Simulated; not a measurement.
# What settings do to one calculation: (110) superlattice of 2 and 4 atomic planes of zincblende GaAs and GaP, in-plane a of GaAs, 12 atoms

unnamed code (PAW, plane waves), atoms fixed. The base input:

```yaml
crystal:
  lattice:
    - [2.830000, -2.830000, 0.000000]
    - [0.000000, 0.000000, 5.660000]
    - [-8.102354, -8.102354, 0.000000]
  atoms:
    - { symbol: Ga, position: [0.000410, 0.998866, 0.675098] }
    - { symbol: Ga, position: [0.002408, 0.005378, 0.997127] }
    - { symbol: Ga, position: [0.999062, 0.000058, 0.350667] }
    - { symbol: Ga, position: [0.506901, 0.501173, 0.511286] }
    - { symbol: Ga, position: [0.492517, 0.495842, 0.838334] }
    - { symbol: Ga, position: [0.493037, 0.497224, 0.173621] }
    - { symbol: P, position: [0.001420, 0.250965, 0.512159] }
    - { symbol: P, position: [0.001219, 0.249573, 0.838242] }
    - { symbol: P, position: [0.503796, 0.746067, 0.349414] }
    - { symbol: P, position: [0.503197, 0.752558, 0.674775] }
    - { symbol: As, position: [0.002091, 0.252135, 0.171944] }
    - { symbol: As, position: [0.496488, 0.746980, 0.000840] }
kpoints:
  mp_grid: { grid: [4, 3, 1] }
hamiltonian:
  xc: pbesol
scf:
  occupations: { method: fermi_dirac, width: 0.01 }
output:
  forces: true
  eigenvalues: true
  stress: true
  populations: true
```

Command:

```sh
dft run in.yaml --threads 7 --pin off --max-ram 13300MiB --runs-dir r --events-out ev --progress --plain
```

It converged in 8 iterations and 2.8 s of wall time on 7 threads of a Neoverse-V2 processor, on a host shared with other runs; peak host memory 1 GiB; largest force component 0.69 eV/Å, pressure -1.72 GPa. The cutoff was the default, 420 eV. The base isn't a converged reference: it has few k points, and its atoms are unrelaxed. Each run below changes the keys shown and caps the iterations.

| run | changed | ending | iterations | free energy less the base (meV per atom) | rms change of forces (eV/Å) | change of pressure (GPa) | wall time (s, shared host) |
| --- | --- | --- | --- | --- | --- | --- | --- |
| 1 | width 0.2 eV, mixing algorithm anderson, max_iter 70 | converged | 8 | -1.6 | 0.016 | 0.12 | 2.5 CPU |
| 2 | mixing beta 1.5, accuracy low, max_iter 50 | refused | – | – | – | – | – |
| 3 | accuracy high, max_iter 60 | converged | 11 | 0.0 | 0.000 | 0.00 | 2.8 CPU |
| 4 | mixing algorithm broyden, initial_magnetization 8, max_iter 80 | converged | 17 | 0.0 | 0.000 | 0.00 | 7.8 CPU |
| 5 | ecutrho_ratio 1, n_extra_bands 4, max_iter 80 | converged | 8 | -932.7 | 0.541 | 23.90 | 2 CPU |
| 6 | accuracy low, ecutwfc 550 eV, xc pbe0, max_iter 90 | converged | 24 | other zero | 0.054 | 0.73 | 110 CPU |
| 7 | ecutwfc 180 eV, dr2_threshold 0.01, max_iter 80 | converged | 6 | 9354.7 | 0.197 | -0.79 | 1 CPU |
| 8 | mixing beta 0.4, ecutwfc 180 eV, max_iter 80 | converged | 10 | 9354.7 | 0.197 | -0.79 | 1.1 CPU |

«Other zero»: another functional, charge or dispersion term moves the zero of energy, so the difference says nothing of accuracy.

Runs with exact exchange count the iterations of all their loops.

Problem. Which changes leave the result alone, and which of the same physical model moves the forces most?

Solution. The forces move by under 0.002 eV/Å in runs 3, 4. Run 5 (ecutrho_ratio 1, n_extra_bands 4, max_iter 80) moves them most among the runs with the same functional, charge and dispersion term, by 0.541 eV/Å.

Problem. Why did some runs give no result?

Solution. - run 2: invalid value for `scf.mixing.beta`: must be finite and in (0, 1]; got 1.5
